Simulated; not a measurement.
The cell below belongs to a search over invented structures; it isn't taken from experiment.

Input and command of a plane-wave DFT calculation:

```yaml
crystal:
  lattice:
    - [2.9750886223, 0.0, 0.0]
    - [0.0, 2.9750886223, 0.0]
    - [0.0, 0.0, 12.6914246047]
  atoms:
    - { symbol: Ti, position: [0.0, 0.0, 0.8309904527] }
    - { symbol: Ti, position: [0.5, 0.5, 0.0] }
    - { symbol: Ti, position: [0.0, 0.0, 0.1690095473] }
    - { symbol: Ti, position: [0.5, 0.5, 0.327242128] }
    - { symbol: Ti, position: [0.5, 0.5, 0.672757872] }
    - { symbol: Si, position: [0.0, 0.0, 0.5] }
    - { symbol: "N", position: [0.0, 0.0, 0.0] }
    - { symbol: "N", position: [0.5, 0.5, 0.1643064902] }
    - { symbol: "N", position: [0.0, 0.0, 0.3543793177] }
    - { symbol: "N", position: [0.5, 0.5, 0.5] }
    - { symbol: "N", position: [0.0, 0.0, 0.6456206823] }
    - { symbol: "N", position: [0.5, 0.5, 0.8356935098] }
basis:
  ecutwfc: 420
kpoints:
  mp_grid: { grid: [12, 12, 4] }
hamiltonian:
  xc: pbe
scf:
  occupations: { method: gaussian, width: 0.1 }
output:
  forces: true
  stress: true
  eigenvalues: true
  write_density: true
  write_potential: true
  elf: true
  volumetric_format: npy
relax:
  adjacent_minimum: "off"
  f_tol: 0.01
  max_steps: 80
  cell: { stress_tol: 0.05 }
```

```bash
dft run input.yaml --threads 1 --pin off --max-ram 2560MiB --backend cpu --events-out ev --progress --plain --runs-dir out
```

Processor: Intel(R) Xeon(R) 6975P-C (Granite Rapids), 1 thread, on a host shared with other jobs.

**Question.** How long does it run, and how much memory does it take?

**Answer.** About 2.8 min, peak memory 0.71 GiB. It solves 59 bands at 84 k points (after reduction by symmetry) with about 2119 plane waves (on the last cell), in 50 SCF iterations over 7 ionic steps.
